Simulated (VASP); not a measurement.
# PbF₂: G0W0, by functional

PbF₂, Fm-3m (no. 225), 3 atoms in the cell.

| Functional | Quasiparticle gap on the mesh (eV) | Gap of the starting point on the mesh (eV) | Quasiparticle gap at the zone centre (eV) | Starting gap at the zone centre (eV) | Correction of the gap between the band edges on the mesh (eV) |
|---|---|---|---|---|---|
| LDA | 6.45 | 4.46 | 10.43 | 8.57 | 1.99 |
| PBE | 6.43 | 4.68 | 10.36 | 8.75 | 1.75 |
| PBEsol | 6.47 | 4.57 | 10.45 | 8.65 | 1.90 |
| r2SCAN | 6.73 | 5.13 | 10.70 | 9.44 | 1.59 |
| HSE06 | 7.27 | 6.03 | 11.51 | 10.83 | 1.24 |
| PBE0 | 7.58 | 6.78 | 11.89 | 11.61 | 0.79 |
| HSE03 | 7.17 | 5.77 | 11.37 | 10.51 | 1.40 |
| HF | 9.80 | 13.02 | 14.73 | 19.51 | -3.22 |

Limits: spin-orbit coupling is left out, which can change the gap by several tenths of an eV or more with Pb; the gaps are those between levels on the mesh, so a band edge that lies off it isn't seen; an odd mesh misses the points of the zone boundary, where band edges often lie.

## Input of the first row

INCAR.step1:
```
SYSTEM = PbF2
PREC = Accurate
ENCUT = 600
ISMEAR = 0
SIGMA = 0.05
LASPH = .TRUE.
LREAL = .FALSE.
GGA = CA
ALGO = Normal
EDIFF = 1E-8
NELM = 150
LWAVE = .TRUE.
LCHARG = .FALSE.
KPAR = 4
```

INCAR.step2, as INCAR.step1 but for:
```
- ALGO = Normal
- NELM = 150
+ ALGO = Exact
+ NELM = 1
+ ISTART = 1
+ NBANDS = 252
+ LOPTICS = .TRUE.
```

INCAR.step3:
```
SYSTEM = PbF2
PREC = Accurate
ENCUT = 600
ISMEAR = 0
SIGMA = 0.05
LASPH = .TRUE.
LREAL = .FALSE.
GGA = CA
ALGO = EVGW0
NBANDS = 252
NBANDSGW = 19
ENCUTGW = 160
NOMEGA = 96
PRECFOCK = Fast
ISTART = 1
LWAVE = .FALSE.
LCHARG = .FALSE.
NELMGW = 1
OMEGAMAX = 20
KPAR = 4
```

KPOINTS:
```
k-points
0
Gamma
  3 3 3
```

POSCAR:
```
PbF2
1.0
    0.0000000000      2.9636600000      2.9636600000
    2.9636600000      0.0000000000      2.9636600000
    2.9636600000      2.9636600000      0.0000000000
Pb F
1 2
Direct
    0.0000000000      0.0000000000      0.0000000000
    0.7500000000      0.7500000000      0.7500000000
    0.2500000000      0.2500000000      0.2500000000
```

Commands (each step's output is kept before the next begins):
```
cat potpaw_LDA.64/Pb_d_GW/POTCAR potpaw_LDA.64/F_GW/POTCAR > POTCAR
cp INCAR.step1 INCAR
mpirun -np 4 vasp_std > vasp.out
cp INCAR.step2 INCAR
mpirun -np 4 vasp_std > vasp.out
cp INCAR.step3 INCAR
mpirun -np 4 vasp_std > vasp.out
```

Changes of row 4 against the first:
```
(all steps)
- GGA = CA
+ METAGGA = R2SCAN
+ LMIXTAU = True
- cat potpaw_LDA.64/Pb_d_GW/POTCAR potpaw_LDA.64/F_GW/POTCAR > POTCAR
+ cat potpaw_PBE.64/Pb_d_GW/POTCAR potpaw_PBE.64/F_GW/POTCAR > POTCAR
```

VASP 6.6.1 took 40 s on 4 cores (Intel Xeon 6975P-C (Granite Rapids)), a shared host.
